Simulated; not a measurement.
# Trial structures of B: starts and ends

Computed with DFT PBE, scalar-relativistic, plane waves, PAW. Settings: cutoff 420 eV, Γ-centred meshes spaced at most about 0.3 Å⁻¹, and about 0.25 Å⁻¹ or finer for metals (2π included), Gaussian smearing. No spin polarisation in the final relaxations.

Each guess was relaxed in cell and atoms at zero pressure, within the symmetry of its start. All energies are static (0 K, no zero-point motion). Coordination counts all near atoms (those within 1.25 times the shortest such distance or 1.15 times the sum of covalent radii; a plus sign parts nearer from farther groups; a slash parts the counts of unlike sites).

| guess | made from | start group | V start (Å³/atom) | end group | V end (Å³/atom) | coordination at the end | gap on mesh (eV) | E over the lowest end (meV/atom) |
| --- | --- | --- | --- | --- | --- | --- | --- | --- |
| 1 | 4-connected net of one element | C2/m | 8.9 | C2/m | 8.9 | B 5/6 | 0 | 196 |
| 2 | 4-connected net of one element | P-4m2 | 9.9 | P-4m2 | 9.4 | B 4/5 | 0 | 329 |
| 3 | 4-connected net of one element | C222_1 | 6.8 | Cmcm | 6.6 | B 7 | 0 | 0 |
| 4 | 4-connected net of one element | C222 | 6.4 | C222 | 7.1 | B 4/5 | 0 | 270 |
| 5 | 4-connected net of one element | P4_2/m | 6.4 | P4_2/m | 6.9 | B 4/6 | 0 | 679 |
| 6 | 3-, 4-connected net of one element | P4_322 | 9.5 | P4_322 | 11.2 | B 2+1/4 | 0 | 665 |
| 7 | 4-connected net of one element | Fd-3m | 21.8 | ? | ? | ? | ? | ? |

Guess 7 as it starts:

```yaml
crystal:
  lattice:
    - [0.00000, 4.43686, 4.43686]
    - [4.43686, 0.00000, 4.43686]
    - [4.43686, 4.43686, 0.00000]
  atoms:
    - { symbol: B, position: [0.80625, 0.06458, 0.06458] }
    - { symbol: B, position: [0.18542, 0.18542, 0.18542] }
    - { symbol: B, position: [0.18542, 0.18542, 0.44375] }
    - { symbol: B, position: [0.18542, 0.44375, 0.18542] }
    - { symbol: B, position: [0.06458, 0.80625, 0.06458] }
    - { symbol: B, position: [0.06458, 0.06458, 0.06458] }
    - { symbol: B, position: [0.06458, 0.06458, 0.80625] }
    - { symbol: B, position: [0.44375, 0.18542, 0.18542] }
```

**Question.** Predict the end of this guess and its energy over the lowest end.

**Answer.** It ends in space group Fd-3m (No. 227), with a = 8.573 Å, 19.7 Å³/atom and no gap. It lies 0.60 eV/atom over the lowest end, above guess 2 and below guess 6. Counting all near atoms, this end has B 4 and the lowest (guess 3) has B 7.

```cif
data_structure
_symmetry_space_group_name_H-M 'P 1'
_symmetry_Int_Tables_number 1
_cell_length_a 6.0619
_cell_length_b 6.0619
_cell_length_c 6.0619
_cell_angle_alpha 60.000
_cell_angle_beta 60.000
_cell_angle_gamma 60.000
_cell_volume 157.51
loop_
_atom_site_label
_atom_site_type_symbol
_atom_site_fract_x
_atom_site_fract_y
_atom_site_fract_z
_atom_site_occupancy
B1 B 0.78899 0.07034 0.07034 1
B2 B 0.17966 0.17966 0.17966 1
B3 B 0.17966 0.17966 0.46101 1
B4 B 0.17966 0.46101 0.17966 1
B5 B 0.07034 0.78899 0.07034 1
B6 B 0.07034 0.07034 0.07034 1
B7 B 0.07034 0.07034 0.78899 1
B8 B 0.46101 0.17966 0.17966 1
```

For metals, differences of a few meV/atom aren't resolved. The zero gap of Fd-3m may come from the functional, which often closes small gaps, or the cell may be a true semimetal. Cells relaxed within their symmetry can be saddle points. The part of the Crystallography Open Database at hand lists B in space groups No. 58, 134, 166; no cell shown has one of them. Some structure types and database cells were kept out of the candidates from the start, so a known form may be missing.

Time and hardware: 7 of the runs behind this (PBE cell relaxation; inputs of 4 to 12 atoms) needed 50 s to 11 min of wall time each (median 2.4 min), on one thread of AMD EPYC (Zen 3) or Intel Xeon at 2.5 GHz (Skylake/Cascade Lake). Launch command: `dft run input.yaml --threads 1 --pin off --max-ram 2560MiB --backend cpu --events-out ev --progress --plain --runs-dir out`. The hosts were shared, so the times are rough. The program was a development build.
